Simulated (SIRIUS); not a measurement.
CuO:

```xyz
2
Lattice="2.8363 0.0000 0.0000 -1.4182 2.4563 0.0000 0.0000 0.0000 2.7681" Properties=species:S:1:pos:R:3 pbc="T T T"
Cu    0.0000    0.0000    0.0000
O     1.4182    0.8188    1.3841
```

Measurements of this composition are mostly on another form, of space group No. 15.

Program: SIRIUS 7.10.0. Alike in all runs: task single point; potentials or basis PseudoDojo 0.4.1 PBE standard (scalar relativistic); no spin polarisation; cell as given; k mesh 9 × 9 × 8; cutoff (eV) 1254; smearing fermi-dirac 0.05 eV.

Q: Order these runs on this cell by their pressure, lowest first.
A. level LDA
B. level B86bPBE
C. level PW91
D. level PBEsol
E. level PBEint

A: A (-16.9 GPa), D (-9.8 GPa), E (-7.0 GPa), C (-1.6 GPa), B (0.4 GPa).

Caveats: the potentials were made for another functional, which shifts forces and pressure; an odd number of electrons without spin polarisation forces a metal; a magnetic or distorted state may lie lower; the run has no spin polarisation.

Not every run made on this cell is shown here.

Wall times with 2 atoms in the input: PBEint single point, 51 s; B86bPBE single point, 51 s; PW91 single point, 51 s; PBEsol single point, 51 s; LDA single point, 52 s. They ran on one thread of Arm Neoverse V1. This isn't a like-for-like benchmark. The hosts were shared with other jobs.
